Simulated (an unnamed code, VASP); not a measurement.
**BeH2O2: VASP beside the unnamed code**

```
CELL_PARAMETERS angstrom
0.00000 4.62550 7.03840
4.53360 0.00000 7.03840
4.53360 4.62550 0.00000
ATOMIC_POSITIONS crystal
Be 0.63805 0.98795 0.05462
Be 0.13805 0.48795 0.55462
Be 0.98795 0.13805 0.31937
Be 0.48795 0.63805 0.81937
Be 0.31937 0.05462 0.48795
Be 0.81937 0.55462 0.98795
Be 0.05462 0.81937 0.13805
Be 0.55462 0.31937 0.63805
H 0.19651 0.38247 0.89390
H 0.69651 0.88247 0.39390
H 0.38247 0.69651 0.52713
H 0.88247 0.19651 0.02713
H 0.02713 0.39390 0.38247
H 0.52713 0.89390 0.88247
H 0.39390 0.52713 0.19651
H 0.89390 0.02713 0.69651
H 0.42172 0.36348 0.98967
H 0.92172 0.86348 0.48967
H 0.36348 0.92172 0.22512
H 0.86348 0.42172 0.72512
H 0.72512 0.48967 0.36348
H 0.22512 0.98967 0.86348
H 0.48967 0.22512 0.42172
H 0.98967 0.72512 0.92172
O 0.99936 0.05698 0.11455
O 0.49936 0.55698 0.61455
O 0.55698 0.99936 0.32911
O 0.05698 0.49936 0.82911
O 0.32911 0.61455 0.05698
O 0.82911 0.11455 0.55698
O 0.11455 0.32911 0.49936
O 0.61455 0.82911 0.99936
O 0.48218 0.24386 0.91230
O 0.98218 0.74386 0.41230
O 0.24386 0.98218 0.36166
O 0.74386 0.48218 0.86166
O 0.86166 0.41230 0.24386
O 0.36166 0.91230 0.74386
O 0.41230 0.36166 0.48218
O 0.91230 0.86166 0.98218
```

Alike in both runs: task electric field gradients; functional PBE; k mesh 3 × 3 × 3; no spin polarisation.

|  | VASP | unnamed code |
| --- | --- | --- |
| version | VASP 6.6.1 | unnamed code |
| potentials or method | VASP PAW PBE potentials, release 64 (Be, H, O) | plane-wave PAW, scalar-relativistic |
| plane-wave cutoff (eV) | 520 | 420 |
| occupations | gaussian, width 0.01 eV | fixed |
| valence electrons in the cell | 128 | 128 |

|  | VASP | unnamed code | unnamed code less VASP |
| --- | --- | --- | --- |
| gap on the k mesh at the Fermi level (eV) | 5.72 | 5.73 | +0.013 |
| rms of the force components (eV/Å) | 0.041 | 0.003 | -0.0381 |
| Vzz of the field gradient on the site that differs most (V/Å²) | 98.2 | 99.7 | +1.49 |

Atom by atom the forces differ by 0.042 eV/Å (rms over components).

As with any semilocal functional, this PBE gap is likely too small.

How long it took:

|  | VASP | unnamed code |
| --- | --- | --- |
| wall time | not given | 5.3 min |
| run on | 1 core | 1 thread |
| processor | Intel Xeon 6975P-C (Granite Rapids) | Intel Xeon Platinum 8488C (Sapphire Rapids) |
| launch command | `mpirun -np 1 vasp_std > vasp.out` | `dft run input.yaml --threads 1 --pin off --max-ram 3072MiB --backend cpu --events-out ev --progress --plain --runs-dir out` |

Each run was timed once on a host shared with other jobs, which can slow it. A time includes anything else that the run computed. The unnamed code was a development build. These times show the scale of the cost.
